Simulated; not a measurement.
The elements of this relaxed trial crystal are hidden behind letters.

```
lattice vectors (Å)
   0.0000    3.3386    3.3386
   3.3386    0.0000    3.3386
   3.3386    3.3386    0.0000
fractional positions
X 0.5000 0.5000 0.5000
Z 0.0000 0.0000 0.0000
Z 0.7500 0.7500 0.7500
```

Theory: DFT PBE, scalar-relativistic, plane waves, PAW. The final run on the 3-atom cell used 420 eV, a Γ-centred 12×12×12 mesh, 0.10 eV smearing and no spin polarisation.

| Item | Value |
| --- | --- |
| Space group | F-43m (No. 216) |
| Conventional cell | a = 6.677 Å |
| Volume per atom | 24.81 Å³ |
| Density | 5.08 g/cm³ |
| Energy over the elements | +0.27 eV/atom |
| Gap on the 12×12×12 mesh of the 3-atom cell | 0 eV (a metal) |

Energies are uncorrected and count from the elements' standard states at the same level.

Q: X is a p-block element of period 4 and Z is a p-block element of period 4. Which elements are they?

A: X = Ga, Z = Se, so the formula is GaSe2. Density times volume gives a mean mass of 5.08 × 24.81/1.6605 = 75.9 u per atom, and this set has 75.9 u. Among the elements that the hints allow, noble gases aside, only these give it. Ga is surrounded by 4 Se at 2.89 Å and 6 Se at 3.34 Å; Se on its first site is surrounded by 4 Se at 2.89 Å and 6 Ga at 3.34 Å; around Se on its second site lie 4 Se at 2.89 Å and 4 Ga at 2.89 Å.

An odd number of electrons in the primitive cell allows no gap without spin; a larger cell or a magnetic state could open one. Symmetry constrained the relaxation, so the result can be a saddle point. Another cell of GaSe2 relaxed alike, in P-3m1, lies 0.47 eV/atom lower, so this cell isn't the stable form at this level.

Wall times with 3 atoms in the input, where recorded: PBE single point, 10 s; PBE cell relaxation (3 runs), 50 s to 13 min each. They ran on one thread of Intel Xeon at 2.5 GHz (Skylake/Cascade Lake). Launch command: `dft run input.yaml --threads 1 --pin off --max-ram 2560MiB --backend cpu --events-out ev --progress --plain --runs-dir out`. The times give a sense of scale, and aren't a controlled comparison. The hosts were shared, and the program was a development build.
